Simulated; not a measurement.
Crystal: WC.

```
W C
1.0
     1.64035   -2.11804    0.00000
     1.64035    2.11804    0.00000
     0.00000    0.00000    4.30942
W C
1 1
Direct
  0.50000 0.50000 0.50000
  0.00000 0.00000 0.00000
```

The cell was built by a generator and needn't be a form met in nature.

```yaml
Program: an electronic-structure code
Task: relaxation of cell and atoms
Functional: revPBE
Dispersion: D3(BJ)
Potentials_or_basis: built-in PAW
Cutoff: "420 eV (not typed: the program's choice for these potentials)"
k_mesh: 10 × 10 × 6
Occupations: fermi-dirac, width 0.05 eV
Spin: no spin polarisation
```

At the start: volume 14.97 Å³/atom.

Problem. Where does the relaxation end?

Solution. It ends after 17 steps and the volume is 11.23 Å³/atom (-25.0 %); space group Cmmm (No. 65, to 0.05 Å).

The path:
```csv
step,energy change (eV),largest force (eV/Å),volume (Å³)
1,0.0000,0.0000,29.94
2,-0.7871,0.0000,27.46
3,-1.4566,0.0000,25.20
4,-2.1833,0.0000,23.34
5,-2.8278,0.0000,21.91
6,-3.3361,0.0000,21.23
7,-3.7258,0.0000,21.45
8,-3.9417,0.0000,21.14
9,-3.9915,0.0000,21.85
10,-4.0046,0.0000,22.17
11,-4.0078,0.0000,22.37
12,-4.0079,0.0000,22.36
13,-4.0079,0.0000,22.36
14,-4.0174,0.0000,22.36
15,-4.0180,0.0000,22.45
16,-4.0180,0.0000,22.47
17,-4.0181,0.0000,22.47
```

Final structure:
```yaml
crystal:
  lattice:
    - [1.47152, -2.54120, 0.00000]
    - [1.47152, 2.54120, 0.00000]
    - [0.00000, 0.00000, 3.00389]
  atoms:
    - { symbol: W, position: [0.50000, 0.50000, 0.50000] }
    - { symbol: C, position: [0.00000, 0.00000, 0.00000] }
```

Caveat: the volume moved by over 15 %; the plane-wave basis is chosen anew once the cell has moved, so the energies of steps on either side of that aren't comparable; pairwise dispersion overbinds metals, which lowers pressure and volume; the PAW data sets come from PBE, with cores solved anew for the run's functional, which leaves a small shift of forces and pressure.

Timing: the revPBE+D3(BJ) cell relaxation behind this (2 atoms in its input) took 28 s of wall time on 2 threads of Arm Neoverse V1, with a peak memory of 0.29 GiB. The command was `dft run input.yaml --threads 2 --pin off --max-ram 5632MiB --backend cpu --events-out ev --progress --plain --runs-dir out`. The host was shared with other jobs. The program was a development build.
